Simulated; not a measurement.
# V2Te6Mo (P-31m) at 3 levels of theory

One geometry, relaxed with PBE; plane waves with PAW potentials, scalar-relativistic. Collinear spin, ending at 0.7 μB a primitive cell. Gaps are the least over mesh and band path; pressure is positive in compression.

```
V Te Mo
1.0
     6.18199    0.00000    0.00000
    -3.09100    5.35376    0.00000
     0.00000    0.00000    7.83937
V Te Mo
2 6 1
Direct
  0.33333 0.66667 0.00000
  0.66667 0.33333 0.00000
  0.66070 0.00000 0.77358
  0.33930 0.33930 0.77358
  0.00000 0.66070 0.77358
  0.33930 0.00000 0.22642
  0.00000 0.33930 0.22642
  0.66070 0.66070 0.22642
  0.00000 0.00000 0.00000
```

```
level  cutoff (eV)  k mesh  gap (eV)  pressure (GPa)  largest moment (μB)
  PBE          420   6×6×6         0             0.0                 0.81
```

Task: What comes out on the same cell with r2SCAN, PBEsol?

Result:
```csv
level,cutoff (eV),k mesh,gap (eV),pressure (GPa),largest moment (μB)
r2SCAN,500,6×6×6,0,0.9,1.41
PBEsol,420,6×6×6,0,-3.2,0.67
```

The state reached may not be the lowest one. Spin-orbit coupling matters for the bands of heavy elements and is left out. The cell holds layers, chains or molecules and no dispersion correction was added, so their binding is poorly described.

It was reached by relaxing an invented guess, and it needn't be the stable form of this composition.

Timing: 4 of the runs behind this (inputs of 9 atoms) took 6.3 to 30 min of wall time each, on one thread of Intel Xeon at 2.7 GHz. Among them: PBEsol single point, 9.6 min; r2SCAN single point, 15 min; PBE cell relaxation, 30 min. The times give a sense of scale, and aren't a controlled comparison. The hosts were shared, so the times are rough. The program was a development build.
